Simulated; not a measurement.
Input

```yaml
crystal:
  lattice:
    - [-3.43929645, 3.4351279172, 1.3933196722]
    - [3.4351279172, -3.43929645, 1.3933196722]
    - [1.7565704548, 1.7565704548, -1.4009543478]
  atoms:
    - { symbol: Pd, position: [0.9999188199, 8.11801e-05, 1.0], spin: 0.5 }
    - { symbol: Pd, position: [0.7500811801, 0.2499188199, 0.5], spin: 0.5 }
hamiltonian:
  xc: pbe
  pseudopotentials:
    kind: paw
    paw:
      Pd: "pseudopotentials/Pd.paw"
basis:
  ecutwfc: 420
  fft_grid_basis: typed
kpoints:
  mp_grid: { grid: [15, 15, 15], shift: [0, 0, 0] }
magnetization:
  spin_polarized: true
scf:
  occupations: { method: fermi_dirac, width: 0.05 }
  lower_state_search: "off"
output:
  stress: true
  write_density: true
  write_potential: true
  elf: true
  volumetric_format: npy
```

Output

```
Engine: dft, x86_64-unknown-linux-gnu
Pseudopotentials: kind: paw
Pseudopotential: Pd, paw, valence charge 18, recommended cutoff 420 eV (normal) 
Functional definition: PBE
  parameter kappa = 0.804
  parameter beta = 0.06672455060314922
  exchange = pbe_x(kappa = kappa, mu = beta*pi^2/3)
  correlation = pbe_c(beta = beta)
Crystal: 2 atoms, lattice volume = 33.610 Å³
Basis set: ecut = 420 eV, 665 PW (Γ)
Bands: 23, of which v1, the nominal top of the filled ones, is band 18 counted from 1 (17 counted from 0)
Symmetry: 4 space group operations
Space group: C2/c (ITA 15), of the structure as read, at distance tolerance 3.2e-5 Å
Magnetic group: BNS 15.85 (UNI 92), of the structure as read, at distance tolerance 3.2e-5 Å
k-points: 904 of 3375
Non-local potential: Pd, projectors of the file, l = 0: 2, l = 1: 2, l = 2: 2, l = 3: 1
PAW form: soft (Blöchl's): semilocal exchange-correlation on the pseudo side does not see the compensation charge
PAW one-centre angular grid: Pd, 590 points (default); XC on 64 Gauss nodes
Initial density: superposition of atomic densities (chi_scale 0.1, normalization cell)
Starting moments: Σ|m| = 1 μB on 2 of 2 sites
Initial wavefunctions: pseudopotential atomic-orbital guess
Functional: x = pbe(κ = 0.804, μ = 0.2195149727645171), c = pbe(β = 0.06672455060314922)
SCF iter   1: F=—  HF=-13947.420516 eV  |F-HF|=—  |Δ(HF+E_count)|=         —  Δρ=8.31e-2 (↑8.31e-2 ↓6.60e-2)  dr2=7.83e0  dr2_m=4.91e-2  M=0.646 μB ∫|m|=0.667 μB  β_m=0.30  ethr=3.10e-3  ⟨swp⟩=5.3  Hψ=174155  notcnv=0
spin=Collinear: Kerker preconditioning applied to the charge; magnetization (m = ρ↑ − ρ↓) channel mixes plain (no charge-response kernel on spin).
SCF iter   2: F=—  HF=-13946.071594 eV  |F-HF|=—  |Δ(HF+E_count)|=    1.35e0  Δρ=4.69e-2 (↑4.69e-2 ↓3.71e-2)  dr2=2.48e0  dr2_m=2.48e-2  M=0.633 μB ∫|m|=0.663 μB  β_m=0.30  ethr=3.10e-3  ⟨swp⟩=2.3  Hψ=82657  notcnv=0  defer=564
SCF iter   3: F=—  HF=-13945.487604 eV  |F-HF|=—  |Δ(HF+E_count)|=   5.84e-1  Δρ=1.78e-2 (↑1.29e-2 ↓1.78e-2)  dr2=1.18e-1  dr2_m=1.19e-2  M=0.627 μB ∫|m|=0.661 μB  β_m=0.30  ethr=3.10e-3  ⟨swp⟩=2.1  Hψ=69006  notcnv=0  defer=564
SCF iter   4: F=—  HF=-13945.491514 eV  |F-HF|=—  |Δ(HF+E_count)|=   3.91e-3  Δρ=6.54e-3 (↑6.54e-3 ↓4.35e-3)  dr2=6.56e-3  dr2_m=7.61e-3  M=0.607 μB ∫|m|=0.645 μB  β_m=0.30  ethr=3.27e-4  ⟨swp⟩=2.0  Hψ=93237  notcnv=0  defer=780
SCF iter   5: F=—  HF=-13945.492973 eV  |F-HF|=—  |Δ(HF+E_count)|=   1.46e-3  Δρ=4.49e-3 (↑4.49e-3 ↓4.24e-3)  dr2=1.62e-3  dr2_m=4.81e-3  M=0.592 μB ∫|m|=0.631 μB  β_m=0.30  ethr=1.82e-5  ⟨swp⟩=2.3  Hψ=56490  notcnv=0  defer=780
SCF iter   6: F=—  HF=-13945.494460 eV  |F-HF|=—  |Δ(HF+E_count)|=   1.49e-3  Δρ=3.26e-3 (↑3.26e-3 ↓3.19e-3)  dr2=6.34e-5  dr2_m=3.17e-3  M=0.578 μB ∫|m|=0.618 μB  β_m=0.30  ethr=4.49e-6  ⟨swp⟩=2.1  Hψ=67543  notcnv=0  defer=780
SCF iter   7: F=—  HF=-13945.494933 eV  |F-HF|=—  |Δ(HF+E_count)|=   4.73e-4  Δρ=2.71e-3 (↑2.71e-3 ↓2.64e-3)  dr2=3.93e-5  dr2_m=2.18e-3  M=0.566 μB ∫|m|=0.606 μB  β_m=0.30  ethr=1.76e-7  ⟨swp⟩=1.5  Hψ=57420  notcnv=0  defer=780
SCF iter   8: F=—  HF=-13945.495226 eV  |F-HF|=—  |Δ(HF+E_count)|=   2.93e-4  Δρ=2.26e-3 (↑2.21e-3 ↓2.26e-3)  dr2=3.07e-6  dr2_m=1.54e-3  M=0.555 μB ∫|m|=0.596 μB  β_m=0.30  ethr=1.09e-7  ⟨swp⟩=2.4  Hψ=75569  notcnv=0  defer=780
Mixer restart at iter 8: flushing history
spin-set hold released at iteration 8 (site moments contracting): the magnetisation degrees of freedom join the quasi-Newton model from the next iteration; the mixer history was flushed
SCF iter   9: F=—  HF=-13945.495442 eV  |F-HF|=—  |Δ(HF+E_count)|=   2.16e-4  Δρ=1.95e-3 (↑1.89e-3 ↓1.95e-3)  dr2=2.15e-6  dr2_m=1.13e-3  M=0.544 μB ∫|m|=0.585 μB  β_m=0.39  ethr=8.52e-9  ⟨swp⟩=2.0  Hψ=69295  notcnv=0  defer=780
SCF iter  10: F=—  HF=-13945.495941 eV  |F-HF|=—  |Δ(HF+E_count)|=   4.99e-4  Δρ=1.09e-3 (↑1.09e-3 ↓1.06e-3)  dr2=8.60e-7  dr2_m=3.56e-4  M=0.505 μB ∫|m|=0.545 μB  β_m=0.50  ethr=5.96e-9  ⟨swp⟩=2.6  Hψ=79756  notcnv=0  defer=780
SCF iter  11: F=—  HF=-13945.496246 eV  |F-HF|=—  |Δ(HF+E_count)|=   3.06e-4  Δρ=5.86e-4 (↑5.13e-4 ↓5.86e-4)  dr2=6.17e-6  dr2_m=9.04e-5  M=0.458 μB ∫|m|=0.493 μB  β_m=0.82  ethr=2.39e-9  ⟨swp⟩=3.0  Hψ=90551  notcnv=0  defer=780
SCF iter  12: F=—  HF=-13945.496450 eV  |F-HF|=—  |Δ(HF+E_count)|=   2.04e-4  Δρ=2.64e-4 (↑2.64e-4 ↓1.29e-4)  dr2=9.50e-6  dr2_m=1.06e-5  M=0.391 μB ∫|m|=0.419 μB  β_m=0.76  ethr=2.39e-9  ⟨swp⟩=3.4  Hψ=101855  notcnv=0  defer=780
SCF iter  13: F=—  HF=-13945.496476 eV  |F-HF|=—  |Δ(HF+E_count)|=   2.60e-5  Δρ=9.17e-5 (↑9.05e-5 ↓9.17e-5)  dr2=1.10e-7  dr2_m=2.49e-6  M=0.363 μB ∫|m|=0.388 μB  β_m=0.88  ethr=2.39e-9  ⟨swp⟩=3.0  Hψ=86668  notcnv=0  defer=780
SCF iter  14: F=—  HF=-13945.496482 eV  |F-HF|=—  |Δ(HF+E_count)|=   5.71e-6  Δρ=3.89e-5 (↑3.89e-5 ↓3.76e-5)  dr2=1.96e-8  dr2_m=4.41e-7  M=0.348 μB ∫|m|=0.373 μB  β_m=0.94  ethr=2.78e-10  ⟨swp⟩=11.0  Hψ=290375  notcnv=0
iter 15 did not close the SCF: its close was put off for a magnetic moment that had not settled (scf_convergence_deferred on its scf_iter line)
SCF iter  15: F=-13945.496483 eV  HF=-13945.496483 eV  |F-HF|=3.97e-9  |Δ(HF+E_count)|=   8.54e-7  Δρ=7.34e-6 (↑7.34e-6 ↓6.72e-6)  dr2=2.19e-9  dr2_m=1.32e-8  M=0.338 μB ∫|m|=0.361 μB  β_m=0.94  ethr=5.46e-11  ⟨swp⟩=8.5  Hψ=266160  notcnv=0
iter 16 did not close the SCF: its close was put off for a magnetic moment that had not settled (scf_convergence_deferred on its scf_iter line)
SCF iter  16: F=-13945.496483 eV  HF=-13945.496483 eV  |F-HF|=8.28e-10  |Δ(HF+E_count)|=   3.90e-8  Δρ=3.21e-6 (↑3.09e-6 ↓3.21e-6)  dr2=1.67e-10  dr2_m=2.92e-9  M=0.339 μB ∫|m|=0.363 μB  β_m=0.96  ethr=6.09e-12  ⟨swp⟩=4.0  Hψ=211563  notcnv=0
iter 17 did not close the SCF: its close was put off for a magnetic moment that had not settled (scf_convergence_deferred on its scf_iter line)
SCF iter  17: F=-13945.496483 eV  HF=-13945.496483 eV  |F-HF|=6.18e-11  |Δ(HF+E_count)|=   1.08e-8  Δρ=8.65e-7 (↑8.65e-7 ↓7.86e-7)  dr2=1.08e-11  dr2_m=2.03e-10  M=0.340 μB ∫|m|=0.363 μB  β_m=0.98  ethr=1.00e-12  ⟨swp⟩=3.8  Hψ=207202  notcnv=0
Error: SIGTERM received: cancelled by the caller after 17 completed SCF iterations
```

The calculation hadn't finished when its time ran out.

The PBE equation of state behind this (2 atoms in its input) was stopped at its time limit after 3.4 min of wall time on one thread of Intel Xeon Platinum 8259CL (Skylake/Cascade Lake). Command: `dft run input.yaml --threads 1 --pin off --max-ram 3584MiB --backend cpu --events-out ev --progress --plain --runs-dir out`. The host was shared, so the time is rough. The program was a development build.
